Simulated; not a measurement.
## Nb2MoS6: rattling a relaxed structure

The structure comes from a generated guess, relaxed at this level; another structure or a mixture of phases may lie lower.

Theory: DFT PBE, scalar-relativistic, plane waves, PAW. Cutoff 420 eV; k points 8×8×6 on the computed 9-atom cell (Γ-centred); Gaussian smearing, width 0.10 eV; no spin polarisation.

The cell below (9 atoms, space group C2/m (No. 12)) is relaxed within its symmetry.

```
Nb Mo S
1.0
     2.87176   -4.97381    0.00054
     2.87176    4.97381    0.00054
    -1.91724    0.00000    6.76579
Nb Mo S
2 1 6
Direct
  0.66670 0.33330 0.00000
  0.33330 0.66670 0.00000
  0.00000 0.00000 0.00000
  0.92332 0.59376 0.77020
  0.59376 0.92332 0.77020
  0.25290 0.25290 0.77027
  0.40624 0.07668 0.22980
  0.07668 0.40624 0.22980
  0.74710 0.74710 0.22973
```

For the test it was strained at random (σ = 1.5 % a component), the atoms were moved at random (σ = 0.10 Å), and all was relaxed again on a coarse 4×4×4 mesh (in the run’s order of axes) with 0.20 eV smearing, with no symmetry imposed.

Weakly bound directions are ill-defined at this level, which has no dispersion term.

Question: What happens?

Answer: It doesn't return. The energy falls by 10 meV/atom on that mesh, the volume changes by 2.6 %, and the end has space group Cm (No. 8) at a loose tolerance. Relaxed again on an 8×8×6 mesh with 0.10 eV smearing, the new structure lies 10 meV/atom below the first (mesh in the axes of the run's cell; the cell below is made exact in the group named). Space group Cm (No. 8), monoclinic, a = 5.840 Å, b = 10.058 Å, c = 7.088 Å, β = 107.3°. Nb has 6 S at 2.40–2.59 Å, 1 Mo at 2.96 Å, 3 Nb at 3.35–3.37 Å and 1 Mo at 3.39 Å; around Mo lie 3 S at 2.37–2.38 Å, 3 S at 2.53–2.55 Å, 2 Nb at 2.96 Å and 2 Nb at 3.39 Å; S on a site of symmetry 1 has 1 Mo at 2.37 Å and 2 Nb at 2.44–2.56 Å; S on a site of symmetry m is surrounded by 2 Nb at 2.49 Å and 1 Mo at 2.55 Å; 2 more sites not described.

```cif
data_structure
_symmetry_space_group_name_H-M 'Cm'
_symmetry_Int_Tables_number 8
_cell_length_a 5.8401
_cell_length_b 10.0577
_cell_length_c 7.0877
_cell_angle_alpha 90.000
_cell_angle_beta 107.307
_cell_angle_gamma 90.000
_cell_volume 397.47
loop_
_atom_site_label
_atom_site_type_symbol
_atom_site_symmetry_multiplicity
_atom_site_Wyckoff_symbol
_atom_site_fract_x
_atom_site_fract_y
_atom_site_fract_z
_atom_site_occupancy
Nb1 Nb 4 b 0.53082 0.83330 0.00277 1
Mo1 Mo 2 a 0.94488 0.00000 0.99235 1
S1 S 4 b 0.75853 0.83245 0.76402 1
S2 S 2 a 0.24972 0.00000 0.79837 1
S3 S 4 b 0.23940 0.84061 0.21640 1
S4 S 2 a 0.74794 0.00000 0.24268 1
```

Wall-clock times with 9 atoms in the input, where recorded: PBE single point, 5.6 s; PBE cell relaxation (3 runs), 2 to 2.7 min each. They ran on 4 threads of Intel Xeon at 2.7 GHz. Launch command: `dft run input.yaml --threads 4 --pin off --max-ram 8192MiB --backend cpu --events-out ev --progress --plain --runs-dir out`. Each time covers all that its run computed. The hosts were shared with other jobs. The program was a development build.
